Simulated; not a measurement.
Formation energy of ReF3 in the ReO3-type structure

The computed numbers are results of PBE, scalar-relativistic (collinear spin) in a plane-wave PAW code at 420 eV, Γ-centred 10×10×10 mesh, 0.05 eV Gaussian smearing; PAW files: the program's generated set soft_2.

This is a trial structure made by placing the elements on a prototype's sites, so it needn't be the stable form. The ideal cubic cell shuts out tilts of the octahedra, which such structures often take.

It takes space group Pm-3m (No. 221, cubic). The conventional cell has a = 4.073 Å, b = 4.073 Å, c = 4.073 Å, α = 90.00°, β = 90.00°, γ = 90.00°. Re (site symmetry m-3m) has 6 F at 2.04 Å as nearest neighbours. F (site symmetry 4/mmm) has 2 Re at 2.04 Å as nearest neighbours. (Shells end 15 % past the nearest neighbour.)

The elements were computed in their standard states (gases as isolated molecules) with the same datasets, cutoff and functional. The compound's run is ferromagnetic, with site spin moments Re 1.03; F 0.09 μB. Absolute energies hang on the potentials; compare differences alone.

Energy of the relaxed cell (4 atoms, smearing extrapolated to zero): -13290.412 eV. Elements, in eV/atom: Re -10868.076, F -805.594.

Question: What is the formation energy?

Answer: [-13290.412 − (1 × -10868.076 + 3 × -805.594)] / 4 = -1.39 eV/atom, or -134 kJ per mole of atoms.

The value is for 0 K, without zero-point energy and without any correction for the binding of gas molecules. Uncorrected semilocal values for oxides, chalcogenides and halides often miss by tenths of an eV an atom. A negative value shows stability against the elements alone, not against other compounds or structures.

Spin–orbit coupling, which matters for such heavy elements, is left out. The program warned that the potential is rough where the density is thin (voids or gaps), so long spacings are poorly fixed. Site moments are of spin, integrated over atomic spheres.

Timing: the run behind this (4 atoms in its input, 2 SCF iterations) took 30 s of wall time on 2 threads of Arm Neoverse V2, with a peak memory of 0.53 GiB. Command: `dft run input.yaml --threads 2 --pin off --max-ram 2662MiB --backend cpu --events-out ev --progress --plain --runs-dir out`. The host was shared with other jobs. The program was a development build.
